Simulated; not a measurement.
Input

```yaml
crystal:
  lattice:
    - [0.0, 1.7740934966, 1.7740934966]
    - [1.7740934966, 0.0, 1.7740934966]
    - [1.7740934966, 1.7740934966, 0.0]
  atoms:
    - { symbol: Ni, position: [0.0, 0.0, 0.0] }
hamiltonian:
  xc: rpbe
  pseudopotentials:
    kind: paw
    paw:
      Ni: "pseudopotentials/Ni.paw"
basis:
  ecutwfc: 420
  fft_grid_basis: typed
kpoints:
  mp_grid: { grid: [25, 25, 25], shift: [0, 0, 0] }
magnetization:
  spin_polarized: false
scf:
  occupations: { method: fermi_dirac, width: 0.1 }
```

and its output:

```
Engine: dft, aarch64-unknown-linux-gnu
Pseudopotentials: kind: paw
Pseudopotential: Ni, paw, valence charge 18, recommended cutoff 420 eV (normal) 
Functional definition: RPBE
  parameter kappa = 0.804
  parameter beta = 0.06672455060314922
  exchange = rpbe_x(kappa = kappa, mu = beta*pi^2/3)
  correlation = pbe_c(beta = beta)
Crystal: 1 atoms, lattice volume = 11.168 Å³
Basis set: ecut = 420 eV, 229 PW (Γ)
Bands: 13, of which v1, the nominal top of the filled ones, is band 9 counted from 1 (8 counted from 0)
Symmetry: 48 space group operations
Space group: Fm-3m (ITA 225), of the structure as read, at distance tolerance 2.2e-5 Å
k-points: 455 of 15625
Non-local potential: Ni, projectors of the file, l = 0: 3, l = 1: 2, l = 2: 3, l = 3: 1
PAW form: soft (Blöchl's): semilocal exchange-correlation on the pseudo side does not see the compensation charge
PAW frozen core: Ni, regenerated for the run's functional, and the local potential with it (the file was generated under x = pbe(κ = 0.804, μ = 0.2195149727645171), c = pbe(β = 0.06672455060314922))
PAW one-centre angular grid: Ni, 590 points (default); XC on 64 Gauss nodes
Initial density: superposition of atomic densities (neutral atoms: chi_scale 0, normalization atom), corrected by the library's trained network
Initial wavefunctions: pseudopotential atomic-orbital guess
Functional: x = rpbe, c = pbe(β = 0.06672455060314922)
SCF iter   1: F=—  HF=-5844.725134 eV  |F-HF|=—  |Δ(HF+E_count)|=         —  Δρ=8.86e-3  dr2=4.05e-3  ethr=1.77e-3  ⟨swp⟩=5.2  Hψ=31220  notcnv=0
SCF iter   2: F=—  HF=-5844.724499 eV  |F-HF|=—  |Δ(HF+E_count)|=   6.35e-4  Δρ=8.38e-4  dr2=2.23e-5  ethr=2.25e-5  ⟨swp⟩=1.4  Hψ=10640  notcnv=0
SCF iter   3: F=—  HF=-5844.724533 eV  |F-HF|=—  |Δ(HF+E_count)|=   3.42e-5  Δρ=4.66e-4  dr2=6.11e-6  ethr=1.24e-7  ⟨swp⟩=2.1  Hψ=9467  notcnv=0
SCF iter   4: F=—  HF=-5844.724545 eV  |F-HF|=—  |Δ(HF+E_count)|=   1.24e-5  Δρ=1.25e-4  dr2=4.39e-7  ethr=3.39e-8  ⟨swp⟩=2.7  Hψ=9176  notcnv=0
iter 5 did not close the SCF: its close was put off for the readings that it lacked (scf_convergence_deferred on its scf_iter line)
SCF iter   5: F=-5844.724546 eV  HF=-5844.724546 eV  |F-HF|=1.39e-8  |Δ(HF+E_count)|=   8.66e-7  Δρ=1.67e-5  dr2=7.70e-9  ethr=2.44e-9  ⟨swp⟩=2.5  Hψ=9244  notcnv=0
SCF iter   6: F=-5844.724546 eV  HF=-5844.724546 eV  |F-HF|=4.91e-11  |Δ(HF+E_count)|=   1.48e-8  Δρ=1.21e-6  dr2=4.46e-11  ethr=4.28e-11  ⟨swp⟩=1.1  Hψ=17239  notcnv=0
SCF 1 converged in 6 iterations: F = -5844.724546 eV  dr2 = 4.46e-11
SCF converged after 6 iterations
Free energy (F): -5844.724546 eV
Harris-Foulkes:  -5844.724546 eV  (|F-HF|=4.91e-11)
Internal energy: -5844.634974 eV  (E = F + TS)
E sigma→0 (E₀):  -5844.679760 eV
Entropy (-TS):   -0.089573 eV (-89.573 meV/atom)
Fermi energy:    17.564579 eV
--- Per-component energies (eV) ---
  E_band       = -291.407122
  E_kinetic    = 281.561484
  E_local      = -3481.571662  (includes V_loc(G=0)·N_el)
  E_nonlocal   = 636.060708
  E_hartree    = 1453.632909
  E_xc         = -84.512966
  E_vxc        = -108.832298  (∫ρ·V_xc dr)
  E_paw        = -1635.460706  (= ΣΔE_a)
  E_vpaw       = -525.891206  (= ΣTr[D̂ρ^β])
  E_aug_tail   = 0.000415  (compensation charges beyond the density's cutoff)
  E_ewald      = -3014.300810
  E_core_change = -0.044345  (= ΣΔE_core)
  E_smearing   = -0.089573  (= −TS)
  E_closure    = -0.000000  (closes the sum)
  Σ components = -5844.724546   (vs F -5844.724546, Δ=0.00e0)
```

A run of the calculation behind this took 0.91 s on 4 threads (processor not recorded). The program was a development build.
